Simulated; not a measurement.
Al2SbP as one 4-atom ordering on the zincblende lattice was relaxed with r2SCAN, strained in 2 ways (changes of length per length), its atoms relaxed again with r2SCAN, and run with PBE in a PAW code. Values at 0 K without nuclear motion; spin polarisation is off, and the phase may be a hypothetical one.

Uniaxial +1.12 % along z, other directions held. Input:
```yaml
crystal:
  lattice:
    - [4.1137897787, 0.0, 0.0]
    - [0.0, 4.1137897787, 0.0]
    - [0.0, 0.0, 5.8979471652]
  atoms:
    - { symbol: P, position: [0.0, 0.0, 0.0] }
    - { symbol: Al, position: [0.0, 0.5, 0.7772076669] }
    - { symbol: Sb, position: [0.5, 0.5, 0.5] }
    - { symbol: Al, position: [0.5, 0.0, 0.2227923331] }
kpoints:
  mp_grid: { grid: [6, 6, 4] }
  band_path:
    path:
      - [0.0, 0.0, 0.0]
      - [0.0, 0.5, 0.0]
      - [0.5, 0.5, 0.0]
      - [0.0, 0.0, 0.5]
      - [0.0, 0.5, 0.5]
      - [0.5, 0.5, 0.5]
    npoints: 1
hamiltonian:
  xc: pbe
scf:
  occupations: { method: fermi_dirac, width: 0.02 }
  n_extra_bands: 5
output:
  forces: true
  stress: true
  eigenvalues: true
  write_density: true
  write_potential: true
  elf: true
  volumetric_format: npy
```

Main results, then levels in eV from the Fermi energy at the points of the path (names of the unstrained zone, bands numbered from 0):
```
Crystal: 4 atoms, lattice volume = 99.813 Å³
Basis set: ecut = 420 eV, 1931 PW (Γ)
Symmetry: 8 space group operations
Space group: P-4m2 (ITA 115)
k-points: 30 of 144 (time reversal used)
Free energy (F): -8316.473831 eV
Fermi energy:    6.218727 eV
--- Forces (eV/Å), atoms counted from 1 ---
  atom   1  P       0.00000      0.00000      0.00000
  atom   2  Al      0.00000      0.00000      0.06044
  atom   3  Sb      0.00000      0.00000      0.00000
  atom   4  Al      0.00000      0.00000    -0.06044
--- Stress (GPa, compression-positive) ---
        0.718009       0.000000       0.000000
        0.000000       0.718009       0.000000
        0.000000       0.000000       0.143888
  P = ⅓ Tr σ = 0.5266 GPa (5.266 kbar)
```
```tsv
point	band_8	band_9	band_10	band_11	band_12	band_13	band_14	band_15
Γ	-2.957	-2.957	-0.712	-0.338	-0.338	0.322	1.208	2.093
X	-4.894	-3.427	-3.401	-2.283	-0.682	1.895	3.013	4.305
M	-6.010	-3.011	-2.745	-2.745	-2.474	0.353	1.164	1.268
Z	-3.583	-2.654	-2.654	-1.162	-1.162	1.345	1.487	3.011
R	-5.778	-2.253	-1.554	-1.474	-0.541	0.837	1.696	3.276
A	-5.748	-3.620	-3.620	-3.386	-3.329	3.372	3.489	4.207
```

With PBE the gap is 0.66 eV and direct, at Γ. The mean pressure at these positions is +0.53 GPa, compression counted positive.

Uniaxial -2.91 % along x, other directions held. These blocks change:
```yaml
crystal:
  lattice:
    - [3.9940784962, 0.0, 0.0]
    - [0.0, 4.1137897787, 0.0]
    - [0.0, 0.0, 5.832621801]
  atoms:
    - { symbol: P, position: [0.0, 0.0, -0.0020798843] }
    - { symbol: Al, position: [0.0, 0.5, 0.780060275] }
    - { symbol: Sb, position: [0.5, 0.5, 0.4976620946] }
    - { symbol: Al, position: [0.5, 0.0, 0.2243575148] }
output:
  forces: true
  stress: true
  eigenvalues: true
```

```
Crystal: 4 atoms, lattice volume = 95.835 Å³
Basis set: ecut = 420 eV, 1883 PW (Γ)
Symmetry: 4 space group operations
Space group: Pmm2 (ITA 25)
k-points: 48 of 144 (time reversal used)
Free energy (F): -8316.412496 eV
Fermi energy:    6.693534 eV
--- Forces (eV/Å), atoms counted from 1 ---
  atom   1  P       0.00000      0.00000    -0.01224
  atom   2  Al      0.00000      0.00000      0.07700
  atom   3  Sb      0.00000      0.00000    -0.01228
  atom   4  Al      0.00000      0.00000    -0.05247
--- Stress (GPa, compression-positive) ---
        5.203307       0.000000       0.000000
        0.000000       2.159004       0.000000
        0.000000       0.000000       2.867748
  P = ⅓ Tr σ = 3.4100 GPa (34.100 kbar)
```
```tsv
point	band_8	band_9	band_10	band_11	band_12	band_13	band_14	band_15
Γ	-3.251	-2.947	-0.780	-0.505	-0.204	0.231	1.200	2.258
X	-5.057	-3.650	-3.607	-2.298	-0.554	2.071	3.156	4.444
M	-6.192	-3.179	-2.900	-2.882	-2.601	0.203	1.046	1.164
Z	-3.681	-2.926	-2.657	-1.403	-1.024	1.232	1.482	3.000
R	-6.025	-2.268	-1.633	-1.547	-0.398	1.048	1.869	3.216
A	-5.901	-3.835	-3.793	-3.574	-3.516	3.295	3.426	4.247
```

PBE gives an indirect gap of 0.41 eV, from Γ to M; the least direct gap is 0.43 eV at Γ. With the atoms held, the mean pressure is +3.41 GPa (compression positive).

No spin-orbit coupling is included; it can move band edges with weight on the heavy atoms by tenths of an eV.

Of two timed runs behind this (PBE single point; inputs of 4 atoms), the shorter took 2.7 s of wall time and the longer 3.4 s, on 4 threads (processor not recorded). Launch command: `dft run input.yaml --threads 4 --pin off --max-ram 3686MiB --backend cpu --events-out ev --progress --plain --runs-dir out`. The program was a development build.
